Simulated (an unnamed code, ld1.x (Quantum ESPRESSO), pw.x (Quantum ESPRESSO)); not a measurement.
magnesium (Mg): does the TM potential hold in the solid?

Mg, norm-conserving Troullier–Martins (Kleinman–Bylander form), made with ld1.x (Quantum ESPRESSO) 7.5 (PBEsol, scalar-relativistic). Core [Ne], reference 3s2 3p0. Waves: 3s (bound): rc 1.65 bohr; 3d channel at 0.45 Ry: rc 2.95 bohr; 3p (bound, empty): rc 3.85 bohr. Local part: the p channel. Core correction: a·sin(br)/r model core inside 1.50 bohr.

Crystal test: diamond Mg in pw.x 7.5, no spin, 8³ k-points, Fermi–Dirac smearing 0.01 Ry, cutoffs 60/240 Ry. The reference is all-electron LAPW (unnamed code) with the same functional, mesh and smearing; V0 and B0 come from Birch–Murnaghan fits to the pressures at five volumes. Errors are pseudo minus all-electron; Δ is the rms difference of the E(V) curves that follow from these fits, minima aligned, over ±6 % about the mean V0. Mesh and smearing are coarse, so the numbers serve the comparison and aren't converged zero-temperature values; the lattice is a test structure that the element need not adopt.

```csv
V (Å³/atom),P all-electron (GPa),P pseudo (GPa)
37.049,0.66,0.65
38.024,0.30,0.29
38.999,-0.01,-0.03
39.974,-0.29,-0.31
40.949,-0.54,-0.55
```

All-electron: a0 = 6.780 Å (V0 = 38.96 Å³/atom), B0 = 11.9 GPa.

Pseudopotential: mean pressure error (GPa): -0.01; a0 (Å): 6.777; a0 error (%): -0.04; B0 error (%): +0.5; Δ (meV/atom): 0.1. The largest radius (3.85 bohr) exceeds half the bond length (2.77 bohr), so the spheres overlap, which is one possible source of error among others.

At the middle volume, how do free energy and pressure move when the wave cutoff is lowered (ecutrho kept at four times it)?

| cutoff (Ry) | shift of F (meV/atom) | shift of P (GPa) |
| --- | --- | --- |
| 27 | +20.8 | -0.23 |
| 36 | +14.7 | -0.02 |
| 48 | +5.4 | -0.10 |

Input at the middle volume:

```
&control
  calculation='scf', prefix='x', pseudo_dir='./', outdir='./tmp', tstress=.true., disk_io='none'
/
&system
  ibrav=0, nat=2, ntyp=1, ecutwfc=60, ecutrho=240, nbnd=9,
  occupations='smearing', smearing='fd', degauss=0.01
/
&electrons
  conv_thr=1e-09, mixing_beta=0.4, electron_maxstep=70
/
ATOMIC_SPECIES
Mg 1.0 Mg.UPF
CELL_PARAMETERS angstrom
  0.00000000 3.39118246 3.39118246
  3.39118246 0.00000000 3.39118246
  3.39118246 3.39118246 0.00000000
ATOMIC_POSITIONS crystal
Mg 0.0000 0.0000 0.0000
Mg 0.2500 0.2500 0.2500
K_POINTS automatic
8 8 8 0 0 0
```

```bash
pw.x < Mg.scf.in > Mg.scf.out
```

Lines of the output:

```
Message from routine setup:
     using ibrav=0 with symmetry is DISCOURAGED, use correct ibrav instead
     lattice parameter (alat)  =       9.0629  a.u.
     unit-cell volume          =     526.3566 (a.u.)^3
     number of electrons       =         4.00
     number of Kohn-Sham states=            9
     kinetic-energy cutoff     =      60.0000  Ry
     charge density cutoff     =     240.0000  Ry
     scf convergence threshold =      1.0E-09
     Exchange-correlation= PBESOL
     number of k points=    29  Fermi-Dirac smearing, width (Ry)=  0.0100
     iteration #  1     ecut=    60.00 Ry     beta= 0.40
     total energy              =      -5.55038691 Ry
     estimated scf accuracy    <       0.00388179 Ry
     iteration #  2     ecut=    60.00 Ry     beta= 0.40
     total energy              =      -5.55021235 Ry
     estimated scf accuracy    <       0.00116597 Ry
     iteration #  3     ecut=    60.00 Ry     beta= 0.40
     total energy              =      -5.55030872 Ry
     estimated scf accuracy    <       0.00002375 Ry
     iteration #  4     ecut=    60.00 Ry     beta= 0.40
     total energy              =      -5.55031140 Ry
     estimated scf accuracy    <       0.00000407 Ry
     iteration #  5     ecut=    60.00 Ry     beta= 0.40
     total energy              =      -5.55031176 Ry
     estimated scf accuracy    <       0.00000006 Ry
     iteration #  6     ecut=    60.00 Ry     beta= 0.40
     total energy              =      -5.55031180 Ry
     estimated scf accuracy    <       0.00000004 Ry
     iteration #  7     ecut=    60.00 Ry     beta= 0.40
     total energy              =      -5.55031180 Ry
     estimated scf accuracy    <          4.8E-09 Ry
     iteration #  8     ecut=    60.00 Ry     beta= 0.40
     total energy              =      -5.55031180 Ry
     estimated scf accuracy    <          1.2E-09 Ry
     iteration #  9     ecut=    60.00 Ry     beta= 0.40
     the Fermi energy is     0.7330 ev
!    total energy              =      -5.55031180 Ry
     estimated scf accuracy    <          3.4E-10 Ry
     smearing contrib. (-TS)   =      -0.00553269 Ry
     The total energy is F=E-TS. E is the sum of the following terms:
     one-electron contribution =       1.48507679 Ry
     hartree contribution      =       0.10866807 Ry
     xc contribution           =      -3.77619146 Ry
     ewald contribution        =      -3.36233252 Ry
     convergence has been achieved in   9 iterations
          total   stress  (Ry/bohr**3)                   (kbar)     P=       -0.28
     Message from routine punch:
     Nothing written, as per user request (disk_io='none')
```

The run at the middle volume (29 k-points, 9 iterations) took about 20 s on one core of a shared host (Intel(R) Xeon(R) Platinum 8375C CPU @ 2.90GHz, 64 threads, 248 GiB, load 64).
